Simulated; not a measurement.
# Hf started on an O site in monoclinic HfO2, 96 atoms, charge +3 (first site at 0.464, 0.419, 0.580 in fractions of the cell)

All numbers come from an electronic-structure code (PAW, plane waves, no spin–orbit coupling) at the single k point (¼, ¼, ¼) without its symmetry partners. The atoms were relaxed with PBEsol in a fixed cell; other functionals are single points on those atoms unless said otherwise. The valence top and gap of the host come from its small cell on a dense mesh, with the band extrema sought between the mesh points, lined up by the mean potential, PBEsol gap 3.97 eV, HSE06 gap 5.67 eV. The charge correction uses an assumed dielectric constant of 18.

Cell: a = 10.192 Å, b = 10.353 Å, c = 10.541 Å, α = 90.00°, β = 99.61°, γ = 90.00°.

Nearest atoms after relaxation, from the placed atom (for vacancies from the middle of the vacant sites): O at 2.07 Å, O at 2.08 Å, O at 2.16 Å, O at 2.19 Å, O at 2.28 Å, O at 2.48 Å, Hf at 2.61 Å, Hf at 2.86 Å.

Chemical potentials μ are those of reference phases of the elements at zero temperature by the same functional (the usual solids, diamond for C, grey Sn, and the molecules H2, N2, O2, F2, Cl2, Br2 and S8).

| functional | E(defect) − E(host) − Σ nμ + q·E_VBM (eV) | monopole (eV) | alignment (eV) | formation energy at E_F = VBM (eV) | moment (μB) | wall time, shared host |
| --- | --- | --- | --- | --- | --- | --- |
| PBEsol | -0.53 | 0.99 | 0.74 | 1.20 | 1.0 | 77 s on NVIDIA GB300 (relaxation) |
| HSE06 | -3.11 | 0.99 | 0.76 | -1.36 | 1.0 | 2.9 min on NVIDIA GB300 |

HSE06 one-electron levels near the gap (the ten most localised at most), from the host's valence top, not corrected for the charge's images:

```csv
level (eV),spin,filling,atoms sharing it,element of the atom with most weight
-0.09,up,1.00,17.4,O
-0.08,down,1.00,18.3,O
-0.05,up,1.00,24.1,O
2.75,up,1.00,7.6,Hf
3.00,down,1.00,7.4,Hf
3.27,up,1.00,5.8,Hf
4.96,down,0.00,8.6,Hf
5.32,up,0.00,9.6,Hf
5.49,down,0.00,10.6,Hf
5.86,up,0.00,23.2,Hf
```

All elements are taken at their own reference at once; growth conditions shift these energies, within the limits that competing phases set.

One k point and a cell of this size can leave errors of several tenths of an eV in such numbers.
